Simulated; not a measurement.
LiBr built on the wurtzite prototype, relaxed with r2SCAN in a plane-wave code. It is hexagonal, P6_3mc (No. 186); a = 4.158 Å, c = 6.687 Å in the conventional setting, 25.03 Å³ an atom. Around Li lie 4 Br at 2.53–2.54 Å; around Br lie 4 Li at 2.53–2.54 Å.

The axes x, y and z are those of this cell:
```
Li Br
1.0
     4.15775    0.00000    0.00000
    -2.07887    3.60072    0.00000
     0.00000    0.00000    6.68667
Li Br
2 2
Direct
  0.33333 0.66667 0.99773
  0.66667 0.33333 0.49773
  0.33333 0.66667 0.37727
  0.66667 0.33333 0.87727
```

Unstrained: With PBE the gap is 4.975 eV and direct, at Γ. The r2SCAN gap is direct at Γ: 5.638 eV. The HSE06 gap is direct at Γ: 6.153 eV. Meshes: PBE 12×12×4, r2SCAN 12×12×4, HSE06 6×6×4. Strains are changes of length per length, and xy shears are angles. After each strain the atoms were relaxed again with r2SCAN within the symmetry that the strain leaves, so tilts or polar shifts that break it weren't tested; points keep the names that they have in the unstrained zone. All values are calculated for a non-magnetic cell, which may be hypothetical.

Problem. Apply uniaxial +3.09 % along x, other directions held. How far does the gap move, against the unstrained cell?

Solution. PBE: the gap goes from 4.975 to 4.859 eV (-0.116 eV). r2SCAN: the gap goes from 5.638 to 5.514 eV (-0.124 eV). HSE06: the gap goes from 6.153 to 6.029 eV (-0.124 eV). The r2SCAN energy rises by 2.2 meV an atom.

Problem. Apply xy shear, engineering strain (angle) +3.72 %. How far does the gap move, against the unstrained cell?

Solution. PBE: the gap goes from 4.975 to 4.973 eV (-0.002 eV). r2SCAN: the gap goes from 5.638 to 5.636 eV (-0.002 eV). HSE06: the gap goes from 6.153 to 6.152 eV (-0.001 eV). The r2SCAN energy rises by 0.7 meV an atom.

Spin-orbit coupling is left out.

The meshes of the hybrids are coarse, so their gaps aren't converged to the digits shown.

Wall-clock times with 4 atoms in the input: PBE single point (3 runs), 7 to 16 s each; r2SCAN single point (3 runs), 15 to 34 s each; HSE06 single point (3 runs), 77 s to 8.6 min each. They ran on 2 to 4 threads (processor not recorded). Launch command of the longest: `dft run input.yaml --threads 2 --pin off --max-ram 2211MiB --backend cpu --events-out ev --progress --plain --runs-dir out`. The times give a sense of scale, and aren't a controlled comparison. The program was a development build.
